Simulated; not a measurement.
## LaSb (WC-type structure)

Method: r²SCAN, scalar-relativistic; no spin polarisation; PAW, 500 eV, 10×10×8 k-mesh, Gaussian smearing of 0.05 eV. The datasets are the program's generated set soft_2.

```xyz
2
Lattice="4.4870 0.0000 0.0000 -2.2435 3.8858 0.0000 0.0000 0.0000 4.1256" Properties=species:S:1:pos:R:3 pbc="T T T"
La    0.0000    0.0000    0.0000
Sb    2.2435    1.2953    2.0628
```

The start was a prototype's sites filled with these elements. The Crystallography Open Database lists the compound in space group Fm-3m (rock salt), so this is a trial structure.

Cell and atoms are those of this level's equilibrium.

The cell has space group P-6m2 (read at 0.01 Å). In it the stress is 0.00, 0.00, 0.00, 0.00, 0.00, 0.00 GPa and the largest force component 0.000 eV/Å. Each change below starts from this cell, without further relaxation. Stress is in GPa, positive in compression, in the order xx, yy, zz, yz, xz, xy; energies are counted from the cell above and are free energies with the smearing's entropy, which match forces and stress in a metal.

Task: What happens when atom 2 (Sb) is moved by 0.02 Å along y?

Result: The energy changes by 0.6 meV per cell, and the force on it along the shift is -0.061 eV/Å (−F/u = 3.04 eV/Å²). Stress: -0.13, 0.13, 0.01, 0.00, 0.00, 0.00.
| atom | Fx (eV/Å) | Fy | Fz |
| --- | --- | --- | --- |
| La1 | 0.000 | 0.061 | 0.000 |
| Sb2 | 0.000 | -0.061 | 0.000 |

Task: What stress follows from an engineering strain of -2 % in yz, atoms carried along?

Result: 0.02, 0.02, 0.01, 0.31, 0.00, 0.00 GPa; the energy changes by 1.4 meV per cell.
The change of the stress over the strain gives a clamped-atom stiffness of about 15.6 GPa for this component.
In a harmonic crystal the energy would rise by V(½Cε² − σ₀ε), with σ₀ the stress of the unstrained cell, = 1.4 meV, which matches.

Task: All atoms and the cell are disturbed at random:
```xyz
2
Lattice="4.5291 -0.0004 0.0315 -2.2649 3.9165 0.0076 0.0289 0.0248 4.1490" Properties=species:S:1:pos:R:3 pbc="T T T"
La   -0.0280   -0.0071    0.0488
Sb    2.3069    1.3247    2.0492
```
Give the energy change, the stress and the forces.

Result: 20.9 meV per cell; stress -1.05, -0.73, -1.02, -0.18, -0.28, -0.37 GPa.
```
atom  Fx (eV/Å)      Fy      Fz
 La1      0.163   0.047  -0.222
 Sb2     -0.163  -0.047   0.222
```

For elements this heavy, spin–orbit coupling would shift levels and gaps; it isn't included here.

Run times: 4 timed runs behind this (r2SCAN single point; inputs of 2 atoms) took 26 to 49 s of wall time each, on 2 threads of Arm Neoverse V2. Launch command: `dft run input.yaml --threads 2 --pin off --max-ram 2662MiB --backend cpu --events-out ev --progress --plain --runs-dir out`. The hosts were shared, and the program was a development build.
